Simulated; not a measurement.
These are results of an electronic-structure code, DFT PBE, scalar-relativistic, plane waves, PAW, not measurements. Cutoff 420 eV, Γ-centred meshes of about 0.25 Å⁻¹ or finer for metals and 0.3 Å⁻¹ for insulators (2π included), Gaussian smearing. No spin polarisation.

All energies are static (0 K, no zero-point motion).

Compare these two cells of In3Sb2As, each relaxed at this level.

A.

```xyz
6
Lattice="4.5478 0.0000 0.0000 1.4993 5.9285 0.0000 0.9669 2.8350 7.7450" Properties=species:S:1:pos:R:3 pbc="T T T"
In    5.0945    6.9285    7.6936
In    5.7133    4.8868    5.8170
In    1.3507    1.2801    2.3440
Sb    2.8570    8.6715    7.7250
Sb    3.4258    4.9070    4.0654
As    3.6341    2.8382    2.3668
```

B.

```xyz
6
Lattice="5.5117 0.0000 0.0000 -2.7559 4.7733 0.0000 0.0000 0.0000 6.1070" Properties=species:S:1:pos:R:3 pbc="T T T"
In    0.0000    3.1822    3.0535
In    2.7559    1.5911    3.0535
In    0.0000    0.0000    0.0000
Sb    0.0000    3.1822    0.0000
Sb    2.7559    1.5911    0.0000
As    0.0000    0.0000    3.0535
```

Question: Which is lower in energy, and by how much?

Answer: A is lower, by 65 meV/atom. A has space group P1 (No. 1), 34.8 Å³/atom and a gap of 0.17 eV on its mesh; B has space group P6/mmm (No. 191), 26.8 Å³/atom and no gap. Counting In or Sb atoms around As (for each partner element, those within 1.25 times its shortest distance or 1.15 times the sum of covalent radii, where it is the nearest in units of that sum or under 1.3), A has As 4 and B has As 8. The lower one is the more open, so pressure narrows the difference. Both come from trial cells of a structure search.

Spin–orbit coupling, which can matter for Sb, is left out. Kohn–Sham gaps at this level usually fall short of measured ones. The missing spin–orbit coupling can work the other way here. Small gaps are read on the mesh alone, and bands can cross between its points. Cells relaxed within their symmetry can be saddle points.

Run times: of two of the runs behind this (PBE cell relaxation; inputs of 6 atoms), the shorter took 57 s of wall time and the longer 2.9 min, on 1 to 4 threads of Arm Neoverse V1. Launch command of the longer: `dft run input.yaml --threads 4 --pin off --max-ram 10240MiB --backend cpu --events-out ev --progress --plain --runs-dir out`. The hosts were shared with other jobs. The program was a development build.
